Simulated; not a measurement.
A generator proposed this cell of HoHgF₄.

```yaml
crystal:
  lattice:
    - [4.12356, 0.00000, 0.00000]
    - [-2.06178, 3.57111, 0.00000]
    - [0.00000, 0.00000, 6.98317]
  atoms:
    - { symbol: Ho, position: [0.00000, 0.00000, 0.50000] }
    - { symbol: Hg, position: [0.00000, 0.00000, 0.00000] }
    - { symbol: F, position: [0.00000, 0.00000, 0.75118] }
    - { symbol: F, position: [0.00000, 0.00000, 0.24882] }
    - { symbol: F, position: [0.33333, 0.66667, 0.00000] }
    - { symbol: F, position: [0.66667, 0.33333, 0.00000] }
```

Method: DFT PBE, scalar-relativistic, plane waves, PAW, and for the lanthanide a 4f-in-core norm-conserving potential. Plane waves to 690 eV, a k mesh through Γ of 6×6×4 on the computed 6-atom cell and Gaussian smearing (0.10 eV); no spin polarisation.

Energies over the elements count from the elements' standard structures at the same level (F₂ as a molecule), with no fitted energy shifts. The references include crystalline Hg.

Question: Estimate its pressure, forces and energy as it stands.

Answer: The pressure is 47.8 GPa (the mean over three directions, positive in compression), the largest force is 0.49 eV/Å, and the energy is −0.51 eV/atom against the elements. The shortest distance is 1.74 Å.

Question: How much does it gain on relaxing, and where does it end?

Answer: Relaxing gains about 1.3 eV/atom (the start's value is from the coarse mesh, so the gain is rough) in 15 ionic steps and ends at −1.80 eV/atom on the finer mesh. The symmetry stays P6/mmm (No. 191). The volume per atom grows by 34.9 %, from 17.1 to 23.1 Å³. The shortest distance goes from 1.74 Å (Hg–F) to 2.00 Å (Ho–F). The ratio c/a of the conventional cell changes by a factor of 1.34. Conventional cell: a = 4.131 Å, c = 9.388 Å. Ho is surrounded by 2 F at 2.00 Å; Hg is surrounded by 6 F at 2.39 Å and 2 F at 2.69 Å; F on a site of symmetry 6mm has 1 Ho at 2.00 Å and 1 Hg at 2.69 Å; 1 more site not described.

The last run used a 12×12×4 mesh (in the run's order of axes) for its 6-atom cell and Gaussian smearing of 0.10 eV. No dispersion correction is applied, so the spacing and binding between layers, chains or molecules are poorly described. These runs have no spin–orbit coupling, which can matter for Hg. An odd number of valence electrons (the lanthanide is held trivalent, its 4f shell in the core) allows no gap without spin; another valence of the lanthanide, a larger cell or a magnetic state could open one. The cell is a metal run without spin; a magnetic state may lie lower. The relaxation can't lower the symmetry of the start. Symmetry constrained the relaxation, so the result can be a saddle point. Another cell of HoHgF4 relaxed alike, in Cmmm, lies 1.13 eV/atom lower, so this cell isn't the stable form at this level.

The lanthanide is trivalent by construction, without f bands, f moments or other valences. The reference runs of the other elements, and any phases without the lanthanide, used 420 eV, which shifts energies against them by under 10 meV/atom. The lanthanide's reference is the lowest of its hcp, dhcp and fcc cells.

Wall time of the runs with 6 atoms in the input, where recorded: PBE single point, 13 s; PBE cell relaxation (3 runs), 2.2 to 4.4 min each. They ran on one thread of Intel Xeon at 2.7 GHz. Launch command: `dft run input.yaml --threads 1 --pin off --max-ram 2560MiB --backend cpu --events-out ev --progress --plain --runs-dir out`. Each time covers all that its run computed. The hosts were shared, and the program was a development build.
